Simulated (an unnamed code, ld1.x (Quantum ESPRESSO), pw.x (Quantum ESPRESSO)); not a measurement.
## From atom to crystal: RRKJ potential for beryllium

ld1.x (Quantum ESPRESSO) 7.5 input, shortened:

```
&input
   title='Be', zed=4., rel=1, dft='PBE', iswitch=3,
   config='[He] 2s2 2p0 3d-2'
 /
 &inputp
   pseudotype=2, tm=.false., lloc=0,
   nlcc=.true., new_core_ps=.true., rcore=0.95
 /
3
2P  2  1   0.00   0.00  3.80  3.80  0.0
3D  3  2  -2.00   0.25  3.05  3.05  0.0
2S  1  0   2.00   0.00  1.75  1.75  0.0
 &test
   configts(1)='2s2 2p0'
 /
```

Crystal test: fcc Be in pw.x 7.5, no spin, 18³ k-points, Fermi–Dirac smearing 0.01 Ry, cutoffs 50/200 Ry. The reference is all-electron LAPW (unnamed code) with the same functional, mesh and smearing; V0 and B0 come from Birch–Murnaghan fits to the pressures at five volumes. Errors are pseudo minus all-electron; Δ is the rms difference of the E(V) curves that follow from these fits, minima aligned, over ±6 % about the mean V0. Mesh and smearing are coarse, so the numbers serve the comparison and aren't converged zero-temperature values; the lattice is a test structure that the element need not adopt.

```csv
V (Å³/atom),P all-electron (GPa),P pseudo (GPa)
7.518,6.22,-45.02
7.716,2.75,-44.30
7.914,-0.36,-43.59
8.112,-3.15,-42.85
8.310,-5.65,-42.12
```

All-electron: a0 = 3.160 Å (V0 = 7.89 Å³/atom), B0 = 119.0 GPa.

Pseudopotential: mean pressure error (GPa): -43.54. The pressure does not cross zero within the volumes sampled, so no fit is given. The largest radius (3.80 bohr) exceeds half the bond length (2.11 bohr), so the spheres overlap, which is one possible source of error among others. This is a poor potential for the solid. The pseudo pressure rises with volume over the whole range, a mechanical instability.

Q: At the middle volume, how do free energy and pressure move when the wave cutoff is lowered (ecutrho kept at four times it)?

A:

```json
{"cutoff (Ry)": "22", "shift of F (meV/atom)": "+5.0", "shift of P (GPa)": "-0.30"}
{"cutoff (Ry)": "30", "shift of F (meV/atom)": "+3.2", "shift of P (GPa)": "-0.41"}
{"cutoff (Ry)": "40", "shift of F (meV/atom)": "-0.1", "shift of P (GPa)": "-0.13"}
```

The run at the middle volume (195 k-points, 5 iterations) took about 3 s on one core of a shared host (Neoverse-V1, 32 threads, 247 GiB, load 27).
